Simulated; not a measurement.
# ZrGeTe: the cost of one run

Computed with an electronic-structure code (DFT PBEsol, scalar-relativistic, plane waves, PAW, unless a step's input says otherwise).

**1. The structure to begin with**

Symmetry: P4/nmm, No. 129, tetragonal system. The conventional cell has a = 3.866 Å, b = 3.866 Å, c = 8.599 Å, α = 90.00°, β = 90.00°, γ = 90.00°. Around Zr (site symmetry 4mm) lie 4 Ge at 2.88 Å and 5 Te at 2.93 to 3.26 Å. Around Ge (site symmetry -4m2) lie 4 Ge at 2.73 Å and 4 Zr at 2.88 Å. Te (site symmetry 4mm) has 5 Zr at 2.93 to 3.26 Å as nearest neighbours.

As a file:

```
Zr Ge Te
1.0
     3.86600    0.00000    0.00000
     0.00000    3.86600    0.00000
     0.00000    0.00000    8.59900
Zr Ge Te
2 2 2
Direct
  0.00000 0.50000 0.24900
  0.50000 0.00000 0.75100
  0.00000 0.00000 0.00000
  0.50000 0.50000 0.00000
  0.00000 0.50000 0.62800
  0.50000 0.00000 0.37200
```

The structure comes from the Crystallography Open Database.

(A quick probe on a coarse mesh, which set the mesh and smearing, is not shown.)

**3. Full relaxation**

The input, input.yaml:

```yaml
crystal:
  lattice:
    - [3.866, 0.0, 0.0]
    - [0.0, 3.866, 0.0]
    - [0.0, 0.0, 8.599]
  atoms:
    - { symbol: Zr, position: [0.0, 0.5, 0.249] }
    - { symbol: Zr, position: [0.5, 0.0, 0.751] }
    - { symbol: Ge, position: [0.0, 0.0, 0.0] }
    - { symbol: Ge, position: [0.5, 0.5, 0.0] }
    - { symbol: Te, position: [0.0, 0.5, 0.628] }
    - { symbol: Te, position: [0.5, 0.0, 0.372] }
basis:
  ecutwfc: 420
kpoints:
  mp_grid: { grid: [10, 10, 4] }
hamiltonian:
  xc: pbesol
scf:
  occupations: { method: gaussian, width: 0.1 }
output:
  forces: true
  stress: true
  eigenvalues: true
  write_density: true
  write_potential: true
  elf: true
  volumetric_format: npy
relax:
  adjacent_minimum: "off"
  f_tol: 0.005
  max_steps: 80
  cell: { stress_tol: 0.05 }
```

On the command line:

```console
$ dft run input.yaml --threads 2 --pin off --max-ram 5120MiB --backend cpu --events-out ev --progress --plain --runs-dir out
```

What time and memory should one allow on 2 threads of Arm Neoverse V1, shared host?

About 1.9 min, with a peak of 0.65 GiB.
